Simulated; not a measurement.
BeTe5 polymorphs, one row open

These are results of DFT PBE, scalar-relativistic, plane waves, PAW, not measurements. All cells share a 420 eV cutoff and Γ-centred k meshes spaced at most about 0.3 Å⁻¹ (about 0.25 or finer for metals, 2π included). No spin polarisation.

All energies are static (0 K, no zero-point motion). Rows are sorted by volume; energies count from the lowest form computed. Coordination counts Te atoms around Be (those within 1.25 times the shortest such distance or 1.15 times the sum of covalent radii, 1.27 where that leaves under three; the shortest distance is added where it exceeds 1.18 times the sum of covalent radii).

| row | form | source | atoms | coordination | V (Å³/atom) | gap on mesh (eV) | ΔE (meV/atom) |
| --- | --- | --- | --- | --- | --- | --- | --- |
| 1 | P4/mmm | invented | 6 | Be 8 from 2.9 Å | 26.3 | 0 | ? |
| 2 | P-62m | invented | 6 | Be 6 | 28.2 | 0 | 0 |
| 3 | P6/mmm | invented | 6 | Be 18 from 4.0 Å | 33.7 | 0 | 546 |
| 4 | P-3m1 | invented | 6 | Be 6 from 3.2 Å | 39.9 | 0 | 346 |
| 5 | F-43m | invented | 6 | Be 4 | 40.2 | 0 | 420 |

The cell of row 1:

```cif
data_structure
_symmetry_space_group_name_H-M 'P 1'
_symmetry_Int_Tables_number 1
_cell_length_a 3.5343
_cell_length_b 3.5343
_cell_length_c 12.6149
_cell_angle_alpha 90.000
_cell_angle_beta 90.000
_cell_angle_gamma 90.000
_cell_volume 157.57
loop_
_atom_site_label
_atom_site_type_symbol
_atom_site_fract_x
_atom_site_fract_y
_atom_site_fract_z
_atom_site_occupancy
Be1 Be 0.50000 0.50000 0.00000 1
Te1 Te 0.50000 0.50000 0.33273 1
Te2 Te 0.50000 0.50000 0.66727 1
Te3 Te 0.00000 0.00000 0.11205 1
Te4 Te 0.00000 0.00000 0.88796 1
Te5 Te 0.00000 0.00000 0.50000 1
```

Task: Estimate the missing energy, and say where the row ranks.

Result: 143 meV/atom, which puts it above row 2 and below row 4. Counting Te atoms around Be, row 1 has Be 8 from 2.9 Å and the lowest form (row 2) has Be 6. Row 1 holds Te–Te pairs (shortest 2.83 Å); in the lowest form (row 2) the shortest Te–Te distance is 3.22 Å, near bonding range too.

An observed structure of this formula, if there is one, may be missing.

No dispersion correction is applied, so the spacing and binding between layers, chains or molecules are poorly described (P4/mmm, P-3m1), and this can change margins and order among such cells. These runs have no spin–orbit coupling, which can matter for Te. Be atoms have no neighbour within bonding distance in P6/mmm, so such a cell has in effect fallen apart. Even the lowest of the cells shown lies +0.26 eV/atom against the elements. Cells relaxed within their symmetry can be saddle points. Some candidate types were left out of the draw beforehand, so a known form may be missing.

The 143 meV/atom penalty of P4/mmm probably reflects poorly bonded beryllium. Its eight Te neighbours start at 2.9 Å, well beyond a normal Be–Te bond, so the high count describes a loose cage around a very small atom. The 2.83 Å Te–Te contact is a genuine single-bond length, but evidently does not make up for this.

Density alone does not order the set. The two most compact cells are lowest, yet P6/mmm is the highest despite being denser than P-3m1 and F-43m. Nor is fourfold coordination sufficient: F-43m gives Be the number it favours in BeTe but still lies at 420 meV/atom, which suggests that its open tellurium framework is unfavourable.

The absence of a gap throughout fits delocalised Te p states. An electron-precise alternative would combine Be²⁺ with Te₅²⁻ chains, whose two-centre bonds and lone pairs could open a gap. The ranking therefore doesn't show whether a polytelluride with tetrahedral Be would lie lower.
